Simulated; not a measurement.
Band structure of Na3N

```xyz
4
Lattice="0.0000 3.1424 3.1424 3.1424 0.0000 3.1424 3.1424 3.1424 0.0000" Properties=species:S:1:pos:R:3 pbc="T T T"
N     0.0000    0.0000    0.0000
Na    3.1424    3.1424    3.1424
Na    1.5712    1.5712    1.5712
Na    4.7136    4.7136    4.7136
```

Atoms are numbered in the order listed.

The structure comes from a relaxation in the same program, started in the D03 type, and has space group Fm-3m. Whether it is a known phase or the ground state wasn't checked.

The calculation used DFT, PBE, all-electron LAPW, scalar-relativistic.

Settings: a Γ-centred 9×9×9 k mesh, Fermi–Dirac smearing of 0.03 eV, basis error target 0.5 meV/atom, no spin polarisation.

Points in fractions of the reciprocal vectors of this cell: Γ (0, 0, 0), X (0.5, 0, 0.5), U (0.625, 0.25, 0.625), K (0.375, 0.375, 0.75), L (0.5, 0.5, 0.5), W (0.5, 0.25, 0.75). The path joins them by straight lines in the order Γ–X–U–K–Γ–L–W–X; legs that retrace an earlier one aren't tabulated. Energies are in eV from the Fermi level.

Q: Is there a gap?

A: None at this level of theory (metallic, semimetallic, or a small gap that the functional closes).

Q: List the levels between -20 and 5 eV at the symmetry points.

A: 
Γ: -11.26, -0.52, -0.10 (×3)
X: -10.96, -1.86, -0.61 (×2), 1.93, 4.94
U: -10.97, -1.57, -1.31, -0.50, 2.79, 4.56
K: -10.97, -1.57, -1.31, -0.50, 2.79, 4.56
L: -11.02, -2.27, -0.25 (×2), 2.49, 4.25
W: -10.96, -1.31 (×2), -0.92, 3.15, 4.94

Time and hardware: the run behind this (4 atoms in its input) took 19 s of wall time on one thread (processor not recorded). The program was a development build.
